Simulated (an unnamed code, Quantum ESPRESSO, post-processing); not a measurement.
# Gate doping of H-SiC-F chair, 1 layer, part 5 of 7

How rigid are the bands of H-SiC-F chair, 1 layer under field-effect doping?

Quantum ESPRESSO 7.5; plane-wave DFT, PBE, GBRV ultrasoft pseudopotentials; geometry by the unnamed code with PAW datasets.

So far. Step 7 (Self-consistent run: charge 0.0165 e against a gate): The run needed 11 iterations to bring the estimated error under 1e-07 Ry. Step 8 (Density by pp.x): The density integrates to 15.984 electrons, as the 15.98 of the input ask.

**11. Ground state: charge 0.0495 e against a gate**

File g2.in:

```
&control
  prefix = 'g2'
  outdir = './out'
  pseudo_dir = './pseudo'
  calculation = 'scf'
  tprnfor = .true.
  tefield = .true.
  dipfield = .true.
  gate = .true.
/
&system
  ibrav = 0
  nat = 4
  ntyp = 4
  ecutwfc = 40
  ecutrho = 200
  occupations = 'smearing'
  smearing = 'fd'
  degauss = 0.004
  edir = 3
  emaxpos = 0.216586
  eopreg = 0.01
  eamp = 0.0
  zgate = 0.228586
  block = .true.
  block_1 = 0.149764
  block_2 = 0.307409
  block_height = 2.0
  tot_charge = 0.0495
  nbnd = 14
/
&electrons
  conv_thr = 1e-07
  mixing_beta = 0.4
  electron_maxstep = 120
  mixing_mode = 'local-TF'
  startingpot = 'file'
/
ATOMIC_SPECIES
  F   18.9984  f_pbe_v1.4.uspp.F.UPF
  C   12.0110  c_pbe_v1.2.uspp.F.UPF
  Si  28.0850  si_pbe_v1.uspp.F.UPF
  H   1.0080  h_pbe_v1.4.uspp.F.UPF
CELL_PARAMETERS angstrom
  3.15849095513818 0.00000000000000 0.00000000000000
  -1.57924547756909 2.73533340477304 0.00000000000000
  0.00000000000000 0.00000000000000 25.37333333330000
ATOMIC_POSITIONS crystal
  F   0.666666666667 0.333333333333 0.430566675287
  C   0.666666666667 0.333333333333 0.486838501504
  Si  0.333333333333 0.666666666667 0.509982429031
  H   0.333333333333 0.666666666667 0.569065363178
K_POINTS automatic
  12 12 1 0 0 0
```

The run is started by

```sh
$ cp -r out/g1.save out/g2.save
$ OMP_NUM_THREADS=1 mpirun -n 2 pw.x -nk 2 -in g2.in > g2.out
```

The program printed:

```text
[banner, memory and clock lines left out]
Program PWSCF v.7.5 starts
[...]
Message from routine setup:
[...]
number of electrons       =        15.95
     number of Kohn-Sham states=           14
     kinetic-energy cutoff     =      40.0000  Ry
     charge density cutoff     =     200.0000  Ry
[...]
number of k points=    19  Fermi-Dirac smearing, width (Ry)=  0.0040
[...]
Dense  grid:    70913 G-vectors     FFT dimensions: (  27,  27, 216)
[...]
The initial density is read from file :
[...]
negative rho (up, down):  8.093E-04 0.000E+00
[...]
Starting wfcs are   13 randomized atomic wfcs +    1 random wfcs
[...]
negative rho (up, down):  7.224E-04 0.000E+00
[...]
estimated scf accuracy    <       0.00380889 Ry
[...]
negative rho (up, down):  1.008E-03 0.000E+00
[...]
estimated scf accuracy    <       0.00255134 Ry
[...]
negative rho (up, down):  1.200E-03 0.000E+00
[...]
estimated scf accuracy    <       0.00036519 Ry
[...]
negative rho (up, down):  1.132E-03 0.000E+00
[...]
estimated scf accuracy    <       0.00009467 Ry
[...]
negative rho (up, down):  8.318E-04 0.000E+00
[...]
estimated scf accuracy    <       0.00002687 Ry
[...]
negative rho (up, down):  5.807E-04 0.000E+00
[...]
estimated scf accuracy    <       0.00001393 Ry
[...]
negative rho (up, down):  5.483E-04 0.000E+00
[...]
estimated scf accuracy    <       0.00000779 Ry
[...]
negative rho (up, down):  6.148E-04 0.000E+00
[...]
estimated scf accuracy    <       0.00000522 Ry
[...]
negative rho (up, down):  6.911E-04 0.000E+00
[...]
estimated scf accuracy    <       0.00000247 Ry
[...]
negative rho (up, down):  7.741E-04 0.000E+00
[...]
estimated scf accuracy    <       0.00000120 Ry
[...]
negative rho (up, down):  7.788E-04 0.000E+00
[...]
Total length         47.4692 bohr
[...]
estimated scf accuracy    <       0.00000022 Ry
[...]
negative rho (up, down):  8.166E-04 0.000E+00
[...]
Computed dipole along edir(3) :
[...]
Dipole                0.6895 Ry au,          1.7525 Debye
        Dipole field          0.0059 Ry au,
        Potential amp.       -0.5560 Ry
        Total length         47.4692 bohr
[...]
the Fermi energy is    -4.4321 ev
!    total energy              =     -68.20312530 Ry
     estimated scf accuracy    <       0.00000007 Ry
     smearing contrib. (-TS)   =      -0.00029245 Ry
     internal energy E=F+TS    =     -68.20283285 Ry
[...]
one-electron contribution =    -621.42888279 Ry
     hartree contribution      =     312.99113289 Ry
     xc contribution           =     -17.90553072 Ry
     ewald contribution        =     255.29792812 Ry
     electric field correction =       0.00403824 Ry
     gate field correction     =       2.83848140 Ry
     convergence has been achieved in  12 iterations
     negative rho (up, down):  8.166E-04 0.000E+00
[...]
Total force =     0.012686     Total SCF correction =     0.000357
[...]
```

Numbers from this step:

```
Fermi energy : -4.432 eV
```

**12. Density by pp.x**

File g2.rho.in:

```
&inputpp
  prefix = 'g2'
  outdir = './out'
  filplot = 'g2.rho.dat'
  plot_num = 0
/
```

The run is started by

```sh
$ OMP_NUM_THREADS=1 mpirun -n 2 pp.x -in g2.rho.in > g2.rho.out
```

Read from the output:

* electrons by integration: 15.95 e

**13. Potential by pp.x**

plot_num = 11 writes the bare and Hartree potential. It leaves out exchange and correlation, which fade slowly, so it flattens close to the surface.

File g2.pot.in:

```
&inputpp
  prefix = 'g2'
  outdir = './out'
  filplot = 'g2.pot.dat'
  plot_num = 11
/
```

The run is started by

```sh
$ OMP_NUM_THREADS=1 mpirun -n 2 pp.x -in g2.pot.in > g2.pot.out
```

**14. Band structure: charge 0.0495 e against a gate**

File g2.bands.in:

```
&control
  prefix = 'g2.bands'
  outdir = './out'
  pseudo_dir = './pseudo'
  calculation = 'bands'
  tefield = .true.
  dipfield = .true.
  gate = .true.
/
&system
  ibrav = 0
  nat = 4
  ntyp = 4
  ecutwfc = 40
  ecutrho = 200
  occupations = 'smearing'
  smearing = 'fd'
  degauss = 0.004
  edir = 3
  emaxpos = 0.216586
  eopreg = 0.01
  eamp = 0.0
  zgate = 0.228586
  block = .true.
  block_1 = 0.149764
  block_2 = 0.307409
  block_height = 2.0
  tot_charge = 0.0495
  nbnd = 14
/
&electrons
  conv_thr = 1e-07
  mixing_beta = 0.4
  electron_maxstep = 120
  mixing_mode = 'local-TF'
/
ATOMIC_SPECIES
  F   18.9984  f_pbe_v1.4.uspp.F.UPF
  C   12.0110  c_pbe_v1.2.uspp.F.UPF
  Si  28.0850  si_pbe_v1.uspp.F.UPF
  H   1.0080  h_pbe_v1.4.uspp.F.UPF
CELL_PARAMETERS angstrom
  3.15849095513818 0.00000000000000 0.00000000000000
  -1.57924547756909 2.73533340477304 0.00000000000000
  0.00000000000000 0.00000000000000 25.37333333330000
ATOMIC_POSITIONS crystal
  F   0.666666666667 0.333333333333 0.430566675287
  C   0.666666666667 0.333333333333 0.486838501504
  Si  0.333333333333 0.666666666667 0.509982429031
  H   0.333333333333 0.666666666667 0.569065363178
K_POINTS crystal_b
4
  0.0000000000 0.0000000000 0.0000000000 14
  0.5000000000 0.0000000000 0.0000000000 14
  0.3333333333 0.3333333333 0.0000000000 14
  0.0000000000 0.0000000000 0.0000000000 1
```

The run is started by

```sh
$ cp -r out/g2.save out/g2.bands.save
$ cp out/g2.xml out/g2.bands.xml
$ OMP_NUM_THREADS=1 mpirun -n 2 pw.x -nk 2 -in g2.bands.in > g2.bands.out
```

The program printed:

```text
[banner, memory and clock lines left out]
Program PWSCF v.7.5 starts
[citation notice left out]

[...]
Message from routine setup:
[...]
bravais-lattice index     =            0
     lattice parameter (alat)  =       5.9687  a.u.
     unit-cell volume          =    1479.3265 (a.u.)^3
     number of atoms/cell      =            4
     number of atomic types    =            4
     number of electrons       =        15.95
     number of Kohn-Sham states=           14
     kinetic-energy cutoff     =      40.0000  Ry
     charge density cutoff     =     200.0000  Ry
     Exchange-correlation=  SLA  PW   PBX  PBC
                           (   1   4   3   4   0   0   0)

[...]
PseudoPot. # 1 for F  read from file:
     ./pseudo/f_pbe_v1.4.uspp.F.UPF
     Pseudo is Ultrasoft, Zval =  7.0
     Generated by new atomic code, or converted to UPF format
     Using radial grid of  799 points,  4 beta functions with:
                l(1) =   0
                l(2) =   0
                l(3) =   1
                l(4) =   1
     Q(r) pseudized with  8 coefficients,  rinner =    0.950   0.950   0.950

     PseudoPot. # 2 for C  read from file:
     ./pseudo/c_pbe_v1.2.uspp.F.UPF
     Pseudo is Ultrasoft + core correction, Zval =  4.0
     Generated by new atomic code, or converted to UPF format
     Using radial grid of  721 points,  4 beta functions with:
                l(1) =   0
                l(2) =   0
                l(3) =   1
                l(4) =   1
     Q(r) pseudized with  8 coefficients,  rinner =    1.100   1.100   1.100

     PseudoPot. # 3 for Si read from file:
     ./pseudo/si_pbe_v1.uspp.F.UPF
     Pseudo is Ultrasoft + core correction, Zval =  4.0
     Generated by new atomic code, or converted to UPF format
     Using radial grid of  899 points,  6 beta functions with:
                l(1) =   0
                l(2) =   0
                l(3) =   1
                l(4) =   1
                l(5) =   2
                l(6) =   2
     Q(r) pseudized with  8 coefficients,  rinner =    0.900   0.900   0.900
                                                       0.900   0.900

     PseudoPot. # 4 for H  read from file:
     ./pseudo/h_pbe_v1.4.uspp.F.UPF
     Pseudo is Ultrasoft, Zval =  1.0
     Generated by new atomic code, or converted to UPF format
     Using radial grid of  615 points,  2 beta functions with:
                l(1) =   0
                l(2) =   0
     Q(r) pseudized with  8 coefficients,  rinner =    0.700

     atomic species   valence    mass     pseudopotential
     F                 7.00    18.99840     F ( 1.00)
     C                 4.00    12.01100     C ( 1.00)
     Si                4.00    28.08500     Si( 1.00)
     H                 1.00     1.00800     H ( 1.00)

      6 Sym. Ops. (no inversion) found

                                    s                        frac. trans.

      isym =  1     identity

 cryst.   s( 1) = (     1          0          0      )
                  (     0          1          0      )
                  (     0          0          1      )

 cart.    s( 1) = (  1.0000000  0.0000000  0.0000000 )
                  (  0.0000000  1.0000000  0.0000000 )
                  (  0.0000000  0.0000000  1.0000000 )

      isym =  2     120 deg rotation - cryst. axis [0,0,1]

 cryst.   s( 2) = (     0          1          0      )
                  (    -1         -1          0      )
                  (     0          0          1      )

 cart.    s( 2) = ( -0.5000000 -0.8660254  0.0000000 )
                  (  0.8660254 -0.5000000  0.0000000 )
                  (  0.0000000  0.0000000  1.0000000 )

      isym =  3     120 deg rotation - cryst. axis [0,0,-1]

 cryst.   s( 3) = (    -1         -1          0      )
                  (     1          0          0      )
                  (     0          0          1      )

 cart.    s( 3) = ( -0.5000000  0.8660254  0.0000000 )
                  ( -0.8660254 -0.5000000  0.0000000 )
                  (  0.0000000  0.0000000  1.0000000 )

      isym =  4     inv. 180 deg rotation - cart. axis [1,0,0]

 cryst.   s( 4) = (    -1          0          0      )
                  (     1          1          0      )
                  (     0          0          1      )

 cart.    s( 4) = ( -1.0000000  0.0000000  0.0000000 )
                  (  0.0000000  1.0000000  0.0000000 )
                  (  0.0000000  0.0000000  1.0000000 )

      isym =  5     inv. 180 deg rotation - cryst. axis [0,1,0]

 cryst.   s( 5) = (     1          1          0      )
                  (     0         -1          0      )
                  (     0          0          1      )

 cart.    s( 5) = (  0.5000000  0.8660254  0.0000000 )
                  (  0.8660254 -0.5000000  0.0000000 )
                  (  0.0000000  0.0000000  1.0000000 )

      isym =  6     inv. 180 deg rotation - cryst. axis [1,1,0]

 cryst.   s( 6) = (     0         -1          0      )
                  (    -1          0          0      )
                  (     0          0          1      )

 cart.    s( 6) = (  0.5000000 -0.8660254  0.0000000 )
                  ( -0.8660254 -0.5000000  0.0000000 )
                  (  0.0000000  0.0000000  1.0000000 )

[...]
number of k points=    43  Fermi-Dirac smearing, width (Ry)=  0.0040
[...]
Dense  grid:    70913 G-vectors     FFT dimensions: (  27,  27, 216)

     Smooth grid:    50341 G-vectors     FFT dimensions: (  25,  25, 200)

     Adding charged plate to compensate the charge of the system - add_gatefield
     see PRB 89, 245406 (2014), works only for 2D systems perpendicular to z
                                i.e. 3rd lattice vector is (0,0,c)

        prefactor of the potential in [Ha a.u.]:     0.010081
               position of the gate within cell:     0.22859
         ion-gate + gate-gate contribution to the total energy:     2.838481
                         gate-gate contribution:     0.003988

        Adding potential to prevent charge spilling into region of the gate
        Potential is linearly increased and decreased within the first/last eopreg of block_size
        block_size =  0.15764 in units of unit cell length
        block_height =  2.00000 in Ry

     The potential is recalculated from file :
     ./out/g2.bands.save/charge-density

     negative rho (up, down):  8.166E-04 0.000E+00

     Adding external electric field

     Computed dipole along edir(3) :
        Elec. dipole         -1.6150 Ry au,         -4.1049 Debye
        Ion. dipole          -1.6091 Ry au,         -4.0900 Debye
        Dipole                0.6895 Ry au,          1.7525 Debye
        Dipole field          0.0059 Ry au,

        Potential amp.       -0.5560 Ry
        Total length         47.4692 bohr

     Starting wfcs are   13 randomized atomic wfcs +    1 random wfcs

     Band Structure Calculation
     Davidson diagonalization with overlap

     Computing kpt #:     1  of    22 on this pool

     Computing kpt #:     2  of    22 on this pool

     Computing kpt #:     3  of    22 on this pool

     Computing kpt #:     4  of    22 on this pool

     Computing kpt #:     5  of    22 on this pool

     Computing kpt #:     6  of    22 on this pool

     Computing kpt #:     7  of    22 on this pool

     Computing kpt #:     8  of    22 on this pool

     Computing kpt #:     9  of    22 on this pool

     Computing kpt #:    10  of    22 on this pool

     Computing kpt #:    11  of    22 on this pool

     Computing kpt #:    12  of    22 on this pool
     c_bands:  1 eigenvalues not converged

     Computing kpt #:    13  of    22 on this pool

     Computing kpt #:    14  of    22 on this pool

     Computing kpt #:    15  of    22 on this pool

     Computing kpt #:    16  of    22 on this pool

     Computing kpt #:    17  of    22 on this pool

     Computing kpt #:    18  of    22 on this pool

     Computing kpt #:    19  of    22 on this pool

     Computing kpt #:    20  of    22 on this pool

     Computing kpt #:    21  of    22 on this pool

     Computing kpt #:    22  of    22 on this pool
     c_bands:  1 eigenvalues not converged

     ethr =  6.27E-10,  avg # of iterations = 74.2

     End of band structure calculation

          k = 0.0000 0.0000 0.0000 (  6217 PWs)   bands (ev):

   -28.3568 -17.5833 -11.7883  -8.4756  -8.4756  -8.4707  -4.3581  -4.3581
    -1.6101   0.1113   0.6418   1.2829   2.1819   2.6190

          k = 0.0357 0.0206 0.0000 (  6229 PWs)   bands (ev):

   -28.3546 -17.5656 -11.7819  -8.5498  -8.4831  -8.4220  -4.4422  -4.3793
    -1.5552   0.1421   0.6682   1.3099   2.2088   2.5435

[...]
```

This step gave:

- valence top, on the run's zero: -4.358 eV
- conduction bottom, on the run's zero: -1.610 eV
- gap by band count: 2.748 eV

Band numbers count within the set of bands kept for display. The electronic bands at the labelled points (eV, zero at the Fermi level; # counts the bands kept):

```tsv
point	#3	#4	#5	#6	#7	#8	#9	#10
Γ	-4.04	-4.04	0.07	0.07	2.82	4.54	5.07	5.72
halfway	-4.34	-3.94	-1.81	-0.59	3.76	5.14	6.03	6.33
M	-4.63	-4.42	-2.16	-1.04	3.44	4.28	7.29	8.89
halfway	-5.23	-4.36	-2.30	-1.63	4.18	5.37	7.64	7.75
K	-5.66	-4.33	-2.62	-1.73	5.06	5.08	7.88	8.90
halfway	-4.69	-3.95	-1.87	-1.20	4.27	5.50	6.52	6.77
Γ	-4.04	-4.04	0.07	0.07	2.82	4.54	5.07	5.72
```

An edge by band count lies at the Fermi level or within reach of the smearing, so that band is partly filled.

Along this path the valence top lies at Γ and the conduction bottom at Γ.

**15. Induced charge**

The planar mean oscillates, so the rows of the table below give means over windows of 0.5 Å about each position, cut where the curve ends. Its maxima inside the range that stand out by 2 % of the span (Å: e/Å³): 10.92: -0.00163, 11.63: 5.2e-4, 13.39: 4.5e-4. Its minima: 10.45: -0.00406, 11.04: -0.00195, 12.33: -0.00403.

Planar mean against z; means over each step:

```tsv
z (Å)	planar mean (e/Å³)
7.0	-1.9e-7
7.5	-1.1e-6
8.0	-4.9e-6
8.5	-2.5e-5
9.0	-1.3e-4
9.5	-5.8e-4
10.0	-0.00215
10.5	-0.00355
11.0	-0.00185
11.5	-2.2e-5
12.0	-1.0e-3
12.5	-0.00285
13.0	-7.5e-5
13.5	4.0e-4
14.0	2.0e-4
14.5	1.0e-4
15.0	5.0e-5
15.5	1.9e-5
16.0	6.8e-6
16.5	2.1e-6
17.0	5.7e-7
17.5	1.4e-7
```

The running integral, electrons below z by z:

```tsv
z (Å)	running integral, electrons below z (e/Å²)
7	-5.8e-8
8	-1.7e-6
9	-4.3e-5
10	-8.8e-4
11	-0.00382
12	-0.00419
13	-0.00618
14	-0.00585
15	-0.00575
16	-0.00573
17	-0.00573
18	-0.00573
19	-0.00573
20	-0.00573
21	-0.00573
22	-0.00573
23	-0.00573
24	-0.00573
25	-0.00573
```

**16. Ground state: charge 0.0989 e against a gate**

g3.in, as its differences from the input of step 11:

```diff
@@ -1,3 +1,3 @@
 &control
-  prefix = 'g2'
+  prefix = 'g3'
   outdir = './out'
@@ -28,3 +28,3 @@
   block_height = 2.0
-  tot_charge = 0.0495
+  tot_charge = 0.0989
   nbnd = 14
```

The run is started by

```sh
$ cp -r out/g2.save out/g3.save
$ OMP_NUM_THREADS=1 mpirun -n 2 pw.x -nk 2 -in g3.in > g3.out
```

The program printed:

```text
[banner, memory and clock lines left out]
Program PWSCF v.7.5 starts
[...]
Message from routine setup:
[...]
number of electrons       =        15.90
     number of Kohn-Sham states=           14
     kinetic-energy cutoff     =      40.0000  Ry
     charge density cutoff     =     200.0000  Ry
[...]
number of k points=    19  Fermi-Dirac smearing, width (Ry)=  0.0040
[...]
Dense  grid:    70913 G-vectors     FFT dimensions: (  27,  27, 216)
[...]
The initial density is read from file :
[...]
negative rho (up, down):  8.141E-04 0.000E+00
[...]
Starting wfcs are   13 randomized atomic wfcs +    1 random wfcs
[...]
negative rho (up, down):  7.136E-04 0.000E+00
[...]
estimated scf accuracy    <       0.00980094 Ry
[...]
negative rho (up, down):  1.167E-03 0.000E+00
[...]
estimated scf accuracy    <       0.00614660 Ry
[...]
negative rho (up, down):  1.566E-03 0.000E+00
[...]
estimated scf accuracy    <       0.00093233 Ry
[...]
negative rho (up, down):  1.513E-03 0.000E+00
[...]
estimated scf accuracy    <       0.00021360 Ry
[...]
negative rho (up, down):  1.101E-03 0.000E+00
[...]
estimated scf accuracy    <       0.00006570 Ry
[...]
negative rho (up, down):  5.889E-04 0.000E+00
[...]
estimated scf accuracy    <       0.00003341 Ry
[...]
negative rho (up, down):  4.822E-04 0.000E+00
[...]
estimated scf accuracy    <       0.00002009 Ry
[...]
negative rho (up, down):  5.862E-04 0.000E+00
[...]
estimated scf accuracy    <       0.00001401 Ry
[...]
negative rho (up, down):  6.239E-04 0.000E+00
[...]
estimated scf accuracy    <       0.00000482 Ry
[...]
negative rho (up, down):  7.684E-04 0.000E+00
[...]
estimated scf accuracy    <       0.00000214 Ry
[...]
negative rho (up, down):  7.846E-04 0.000E+00
[...]
estimated scf accuracy    <       0.00000043 Ry
[...]
negative rho (up, down):  8.164E-04 0.000E+00
[...]
Total length         47.4692 bohr
[...]
estimated scf accuracy    <       0.00000021 Ry
[...]
negative rho (up, down):  8.245E-04 0.000E+00
[...]
Computed dipole along edir(3) :
[...]
Dipole                1.1594 Ry au,          2.9470 Debye
        Dipole field          0.0098 Ry au,
        Potential amp.       -0.9351 Ry
        Total length         47.4692 bohr
[...]
the Fermi energy is    -5.0745 ev
!    total energy              =     -65.56199984 Ry
     estimated scf accuracy    <       0.00000003 Ry
     smearing contrib. (-TS)   =      -0.00032985 Ry
     internal energy E=F+TS    =     -65.56166998 Ry
[...]
one-electron contribution =    -619.84853556 Ry
     hartree contribution      =     311.14817755 Ry
     xc contribution           =     -17.85779069 Ry
     ewald contribution        =     255.29792812 Ry
     electric field correction =       0.01141941 Ry
     gate field correction     =       5.68713119 Ry
     convergence has been achieved in  13 iterations
     negative rho (up, down):  8.245E-04 0.000E+00
[...]
Total force =     0.033084     Total SCF correction =     0.000636
[...]
```

Read from the output:

- Fermi energy: -5.074 eV

**17. Density by pp.x**

File g3.rho.in:

```
&inputpp
  prefix = 'g3'
  outdir = './out'
  filplot = 'g3.rho.dat'
  plot_num = 0
/
```

The run is started by

```sh
$ OMP_NUM_THREADS=1 mpirun -n 2 pp.x -in g3.rho.in > g3.rho.out
```

Read from the output:

| Quantity | Value |
| --- | --- |
| electrons by integration | 15.90 e |

(Part 5 of 7 ends here.)

[Logs are printed without paths, hosts, clocks, repeated set-up lines and the standing remarks that a program may print on its own settings, such as how far it seeks lower states.]

[Hosts, paths, dates, database ids (printed as entryN), source tags and the programs' standing remarks are cut or masked in the printed files.]

[Maps of the electrostatic potential energy from the unnamed code leave out the sawtooth potential of an applied field or a dipole correction, so their vacuum need not be flat; planar profiles and work functions include it.]
